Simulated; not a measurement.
# Structure optimisation: thallium, bcc

These are results of an electronic-structure code, DFT, PBE, plane waves (420 eV) with PAW, scalar-relativistic, not measurements.

k-point mesh 12×12×12, Fermi-Dirac smearing 0.1 eV, no spin polarisation. Cell and atoms relax.

Starting structure:

```yaml
crystal:
  lattice:
    - [-1.9137783729, 1.9137783729, 1.9137783729]
    - [1.9137783729, -1.9137783729, 1.9137783729]
    - [1.9137783729, 1.9137783729, -1.9137783729]
  atoms:
    - { symbol: Tl, position: [0.0, 0.0, 0.0] }
hamiltonian:
  xc: pbe
  pseudopotentials:
    kind: paw
    paw:
      Tl: "pseudopotentials/Tl.paw"
basis:
  ecutwfc: 420
  fft_grid_basis: typed
kpoints:
  mp_grid: { grid: [12, 12, 12], shift: [0, 0, 0] }
magnetization:
  spin_polarized: false
scf:
  occupations: { method: fermi_dirac, width: 0.1 }
relax:
  max_steps: 60
  f_tol: 0.01
  cell: {}
```

Question: What cell does the relaxation end in?

Answer: Im-3m with a = 3.978 Å; 31.47 Å³ per atom against 28.04 at the start (12.2 %).

Question: How much energy does the relaxation gain?

Answer: 38.6 meV per atom.

Run time: the PBE relaxation behind this needed 9.6 s of wall time on one thread (processor not recorded). The program was a development build.
